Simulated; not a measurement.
The structure comes from a relaxation in the same program, started in the zincblende type. Whether it is a known phase or the ground state wasn't checked. The listed cell was then made from it by scaling, straining or moving an atom.

An input for MnSe: DFT, PBE, PAW with the program's default frozen-core files, scalar-relativistic.

Command: `dft run input.yaml --threads 1 --pin off --max-ram 3072MiB --backend cpu --events-out ev --progress --plain --runs-dir out` The run took about 14 s on 1 thread of a shared machine.

```yaml
crystal:
  lattice:
    - [0.0, 2.9057289805, 2.9057289805]
    - [2.9057289805, 0.0, 2.9057289805]
    - [2.9057289805, 2.9057289805, 0.0]
  atoms:
    - { symbol: Mn, position: [0.0, 0.0, 0.0], spin: 4.0 }
    - { symbol: Se, position: [0.25, 0.25, 0.25] }
magnetization:
  spin_polarized: true
kpoints:
  mp_grid: { grid: [11, 11, 11] }
scf:
  occupations: { method: fermi_dirac, width: 0.05 }
hamiltonian:
  xc: pbe
  pseudopotentials: { kind: paw }
output:
  forces: true
  stress: true
  eigenvalues: true
  efg: { contact_densities: true }
```

Set-up and iterations as logged by the program (the results part is left out, to be predicted):

```
Engine: dft
Pseudopotentials: kind: paw
Pseudopotential: Mn, paw, valence charge 15, recommended cutoff 420 eV (normal)
Pseudopotential: Se, paw, valence charge 16, recommended cutoff 420 eV (normal)
Functional definition: PBE
  parameter kappa = 0.804
  parameter beta = 0.06672455060314922
  exchange = pbe_x(kappa = kappa, mu = beta*pi^2/3)
  correlation = pbe_c(beta = beta)
Crystal: 2 atoms, lattice volume = 49.068 Å³
Basis set: ecut = 420 eV, 941 PW (Γ), exchange–correlation on 60×60×60 points (8 copies of the dense FFT grid, shifted against one another)
Bands: 22, of which v1, the nominal top of the filled ones, is band 16 counted from 1 (15 counted from 0)
Symmetry: 24 space group operations
Space group: F-43m (ITA 216), of the structure as read, at distance tolerance 3.7e-5 Å
Magnetic group: BNS 216.74 (UNI 1576), of the structure as read, at distance tolerance 3.7e-5 Å
k-points: 56 of 1331 (time reversal used)
Non-local potential: Mn, projectors of the file, l = 0: 3, l = 1: 2, l = 2: 3, l = 3: 1
Non-local potential: Se, projectors of the file, l = 0: 2, l = 1: 2, l = 2: 3, l = 3: 1
PAW form: soft (Blöchl's): semilocal exchange-correlation on the pseudo side does not see the compensation charge
PAW one-centre angular grid: Mn, 590 points (default); XC on 64 Gauss nodes
PAW one-centre angular grid: Se, 590 points (default); XC on 64 Gauss nodes
Initial density: superposition of atomic densities (chi_scale 0.1, normalization cell, long waves kept (reshape's long-wave potential 0.00 eV rms))
Starting moments: Σ|m| = 4 μB on 1 of 2 sites
Initial wavefunctions: pseudopotential atomic-orbital guess
Functional: x = pbe(κ = 0.804, μ = 0.2195149727645171), c = pbe(β = 0.06672455060314922)
SCF iter   1: F=—  HF=-9369.216641 eV  |F-HF|=—  |Δ(HF+E_count)|=         —  Δρ=8.70e-2 (↑8.70e-2 ↓4.59e-2)  dr2=9.02e0  dr2_m=2.58e-1  β_m=0.30  ethr=3.10e-3  ⟨swp⟩=5.4  Hψ=10220  notcnv=0
Mixer restart at iter 1: flushing history
SCF iter   2: F=—  HF=-9368.828233 eV  |F-HF|=—  |Δ(HF+E_count)|=   3.88e-1  Δρ=4.42e-2 (↑4.42e-2 ↓1.73e-2)  dr2=1.91e0  dr2_m=1.92e-1  β_m=0.40  ethr=3.10e-3  ⟨swp⟩=3.0  Hψ=6134  notcnv=0  defer=62
SCF iter   3: F=—  HF=-9368.641455 eV  |F-HF|=—  |Δ(HF+E_count)|=   1.87e-1  Δρ=1.70e-2 (↑1.70e-2 ↓1.18e-2)  dr2=3.14e-1  dr2_m=4.75e-2  β_m=0.59  ethr=3.10e-3  ⟨swp⟩=2.3  Hψ=3965  notcnv=0  defer=73
SCF iter   4: F=—  HF=-9368.528830 eV  |F-HF|=—  |Δ(HF+E_count)|=   1.13e-1  Δρ=7.26e-3 (↑4.36e-3 ↓7.26e-3)  dr2=4.72e-2  dr2_m=3.13e-3  β_m=0.80  ethr=1.01e-3  ⟨swp⟩=2.5  Hψ=4060  notcnv=0  defer=79
SCF iter   5: F=—  HF=-9368.552212 eV  |F-HF|=—  |Δ(HF+E_count)|=   2.34e-2  Δρ=2.71e-3 (↑1.52e-3 ↓2.71e-3)  dr2=1.06e-2  dr2_m=2.56e-4  β_m=0.89  ethr=1.52e-4  ⟨swp⟩=2.0  Hψ=3846  notcnv=0  defer=80
SCF iter   6: F=—  HF=-9368.553467 eV  |F-HF|=—  |Δ(HF+E_count)|=   1.25e-3  Δρ=8.93e-4 (↑8.93e-4 ↓5.16e-4)  dr2=1.08e-3  dr2_m=7.76e-5  β_m=0.95  ethr=3.43e-5  ⟨swp⟩=2.0  Hψ=3736  notcnv=0  defer=80
SCF iter   7: F=—  HF=-9368.554469 eV  |F-HF|=—  |Δ(HF+E_count)|=   1.00e-3  Δρ=5.31e-4 (↑2.66e-4 ↓5.31e-4)  dr2=9.91e-5  dr2_m=5.99e-5  β_m=0.82  ethr=3.47e-6  ⟨swp⟩=2.0  Hψ=4365  notcnv=0  defer=80
SCF iter   8: F=—  HF=-9368.554496 eV  |F-HF|=—  |Δ(HF+E_count)|=   2.75e-5  Δρ=4.04e-4 (↑3.23e-4 ↓4.04e-4)  dr2=2.59e-5  dr2_m=5.56e-5  β_m=0.91  ethr=3.20e-7  ⟨swp⟩=2.0  Hψ=3940  notcnv=0  defer=80
SCF iter   9: F=—  HF=-9368.554514 eV  |F-HF|=—  |Δ(HF+E_count)|=   1.76e-5  Δρ=9.63e-5 (↑3.01e-5 ↓9.63e-5)  dr2=7.87e-6  dr2_m=9.89e-7  β_m=0.96  ethr=8.36e-8  ⟨swp⟩=2.6  Hψ=3730  notcnv=0  defer=80
SCF iter  10: F=—  HF=-9368.554518 eV  |F-HF|=—  |Δ(HF+E_count)|=   4.43e-6  Δρ=2.49e-5 (↑8.78e-6 ↓2.49e-5)  dr2=4.63e-7  dr2_m=7.78e-8  β_m=0.98  ethr=2.54e-8  ⟨swp⟩=2.0  Hψ=3077  notcnv=0  defer=80
SCF iter  11: F=—  HF=-9368.554518 eV  |F-HF|=—  |Δ(HF+E_count)|=   3.31e-7  Δρ=2.98e-6 (↑2.48e-6 ↓2.98e-6)  dr2=1.95e-8  dr2_m=7.41e-10  β_m=0.99  ethr=1.49e-9  ⟨swp⟩=2.0  Hψ=3128  notcnv=0  defer=80
SCF iter  12: F=-9368.554519 eV  HF=-9368.554519 eV  |F-HF|=2.68e-9  |Δ(HF+E_count)|=   3.79e-8  Δρ=2.71e-6 (↑2.71e-6 ↓2.40e-6)  dr2=1.53e-8  dr2_m=8.12e-11  ethr=6.29e-11  ⟨swp⟩=4.4  Hψ=8719  notcnv=0
```

Task: What pressure will this run report?

Result: 2.96 GPa (positive in compression).

Task: What moment will the cell end with?

Result: 4.89 μB.
